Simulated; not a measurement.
A relaxation computed with an electronic-structure code, from input to last step.

```yaml
crystal:
  lattice:
    - [4.0627414309, 0.0, 0.0]
    - [-2.0313707154, 3.5184372881, 0.0]
    - [0.0, 0.0, 3.2074277678]
  atoms:
    - { symbol: Pt, position: [0.0, 0.0, 0.0] }
    - { symbol: W, position: [0.3333333333, 0.6666666667, 0.5] }
    - { symbol: W, position: [0.6666666667, 0.3333333333, 0.5] }
basis:
  ecutwfc: 420
kpoints:
  mp_grid: { grid: [6, 6, 6] }
hamiltonian:
  xc: pbe
scf:
  occupations: { method: gaussian, width: 0.1 }
  lower_state_search: "off"
output:
  forces: true
  stress: true
  eigenvalues: true
relax:
  adjacent_minimum: "off"
  f_tol: 0.04
  max_steps: 70
  cell: { stress_tol: 0.4 }
```

```bash
dft run input.yaml --threads 1 --pin off --max-ram 2560MiB --backend cpu --events-out ev --progress --plain --runs-dir out
```

Computed with DFT PBE, scalar-relativistic, plane waves, PAW.

Of 11 frames 9 are shown, positions in Å and forces in eV/Å; the SCF threshold varies from step to step. Steps run on the plane waves of an earlier cell, with a Pulay correction in the pressure. The basis is chosen afresh for the last frame, the zero of the energies, and at times for earlier ones too; energy and pressure step there, also at an unchanged geometry. Here that happened at step 9 (-3 meV/atom, 0.4 GPa); the frames before carry an error of that size.

```xyz
3
Lattice="4.0627 0.0000 0.0000 -2.0314 3.5184 0.0000 0.0000 0.0000 3.2074" Properties=species:S:1:pos:R:3:forces:R:3 pbc="T T T" step=1 free_energy_over_end_meV_per_atom=742.60 pressure_GPa=37.32
Pt    0.0000    0.0000    0.0000    0.0000    0.0000    0.0000
W     0.0000    2.3456    1.6037    0.0000    0.0000    0.0000
W     2.0314    1.1728    1.6037    0.0000    0.0000    0.0000
3
Lattice="4.2638 0.0000 0.0000 -2.1319 3.6925 0.0000 0.0000 0.0000 3.2103" Properties=species:S:1:pos:R:3:forces:R:3 pbc="T T T" step=2 free_energy_over_end_meV_per_atom=442.59 pressure_GPa=3.11
Pt    0.0000    0.0000    0.0000    0.0000    0.0000    0.0000
W     0.0000    2.4617    1.6052    0.0000    0.0000    0.0000
W     2.1319    1.2308    1.6052    0.0000    0.0000    0.0000
3
Lattice="4.3507 0.0000 0.0000 -2.1753 3.7678 0.0000 0.0000 0.0000 3.0557" Properties=species:S:1:pos:R:3:forces:R:3 pbc="T T T" step=3 free_energy_over_end_meV_per_atom=298.14 pressure_GPa=0.32
Pt    0.0000    0.0000    0.0000    0.0000    0.0000    0.0000
W     0.0000    2.5118    1.5278    0.0000    0.0000    0.0000
W     2.1753    1.2559    1.5278    0.0000    0.0000    0.0000
3
Lattice="4.4254 0.0000 0.0000 -2.2127 3.8325 0.0000 0.0000 0.0000 2.9006" Properties=species:S:1:pos:R:3:forces:R:3 pbc="T T T" step=4 free_energy_over_end_meV_per_atom=142.68 pressure_GPa=-0.01
Pt    0.0000    0.0000    0.0000    0.0000    0.0000    0.0000
W     0.0000    2.5550    1.4503    0.0000    0.0000    0.0000
W     2.2127    1.2775    1.4503    0.0000    0.0000    0.0000
3
Lattice="4.5030 0.0000 0.0000 -2.2515 3.8997 0.0000 0.0000 0.0000 2.7447" Properties=species:S:1:pos:R:3:forces:R:3 pbc="T T T" step=5 free_energy_over_end_meV_per_atom=19.68 pressure_GPa=1.69
Pt    0.0000    0.0000    0.0000    0.0000    0.0000    0.0000
W     0.0000    2.5998    1.3723    0.0000    0.0000    0.0000
W     2.2515    1.2999    1.3723    0.0000    0.0000    0.0000
3
Lattice="4.5606 0.0000 0.0000 -2.2803 3.9496 0.0000 0.0000 0.0000 2.6920" Properties=species:S:1:pos:R:3:forces:R:3 pbc="T T T" step=7 free_energy_over_end_meV_per_atom=3.16 pressure_GPa=-0.85
Pt    0.0000    0.0000    0.0000    0.0000    0.0000    0.0000
W     0.0000    2.6331    1.3460    0.0000    0.0000    0.0000
W     2.2803    1.3165    1.3460    0.0000    0.0000    0.0000
3
Lattice="4.5551 0.0000 0.0000 -2.2776 3.9449 0.0000 0.0000 0.0000 2.6892" Properties=species:S:1:pos:R:3:forces:R:3 pbc="T T T" step=8 free_energy_over_end_meV_per_atom=3.00 pressure_GPa=0.11
Pt    0.0000    0.0000    0.0000    0.0000    0.0000    0.0000
W     0.0000    2.6299    1.3446    0.0000    0.0000    0.0000
W     2.2776    1.3150    1.3446    0.0000    0.0000    0.0000
3
Lattice="4.5551 0.0000 0.0000 -2.2776 3.9449 0.0000 0.0000 0.0000 2.6892" Properties=species:S:1:pos:R:3:forces:R:3 pbc="T T T" step=9 free_energy_over_end_meV_per_atom=0.07 pressure_GPa=0.47
Pt    0.0000    0.0000    0.0000    0.0000    0.0000    0.0000
W     0.0000    2.6299    1.3446    0.0000    0.0000    0.0000
W     2.2776    1.3150    1.3446    0.0000    0.0000    0.0000
3
Lattice="4.5594 0.0000 0.0000 -2.2797 3.9485 0.0000 0.0000 0.0000 2.6887" Properties=species:S:1:pos:R:3:forces:R:3 pbc="T T T" step=11 free_energy_over_end_meV_per_atom=0.00 pressure_GPa=0.01
Pt    0.0000    0.0000    0.0000    0.0000    0.0000    0.0000
W     0.0000    2.6324    1.3443    0.0000    0.0000    0.0000
W     2.2797    1.3162    1.3443    0.0000    0.0000    0.0000
```

The start puts this composition into another compound's structure type, which needn't suit it. At the end the space group is P6/mmm (tolerance 0.05 Å).

The run took 12 s on 1 thread of Intel(R) Xeon(R) 6975P-C (Granite Rapids), with other jobs on the host, peak memory 0.39 GiB.

The k mesh is coarse. Spin–orbit coupling is left out, which can shift energies with elements as heavy as these.